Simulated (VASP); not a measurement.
## MgTe: single point with PBE

The system is MgTe.

```
Mg Te
1.0
     3.70732    0.00000    0.00000
     0.00000    3.70732    0.00000
     0.00000    0.00000    3.70732
Mg Te
1 1
Direct
  0.00000 0.00000 0.00000
  0.50000 0.50000 0.50000
```

The cell was built by a generator and needn't be a form met in nature.

```yaml
Program: VASP 6.6.1
Task: single point
Functional: PBE
Potentials_or_basis: VASP PAW PBE potentials, release 64 (Mg, Te)
Cutoff: 520 eV
k_mesh: 6 × 6 × 6
Occupations: fermi-dirac, width 0.02 eV
Spin: no spin polarisation
```

```yaml
Pressure: -0.2 GPa
Band_gap_on_the_k_mesh: none (metal or under the smearing width)
```

Levels at points of the mesh, in eV from the Fermi level:
```tsv
k point	band 1	band 2	band 3	band 4	band 5	band 6	band 7	band 8	band 9
(0.00, 0.00, 0.00)	-12.46	-1.06	-1.06	-1.06	0.05	3.33	3.33	9.55	9.55
(0.50, 0.00, 0.00)	-11.45	-6.13	-0.11	-0.11	2.92	4.52	5.30	5.30	5.72
(0.50, 0.50, 0.00)	-10.57	-4.60	-4.60	-1.39	0.75	6.41	6.57	6.57	7.39
(0.50, 0.50, 0.50)	-9.75	-3.35	-3.35	-3.35	0.70	0.70	0.70	1.95	15.39
```

Wall time 5.3 s on 1 thread of Intel(R) Xeon(R) 6975P-C (Granite Rapids), with other jobs on the host, peak memory 0.16 GiB.

The run has no spin-orbit coupling, so splittings on Te are missing.
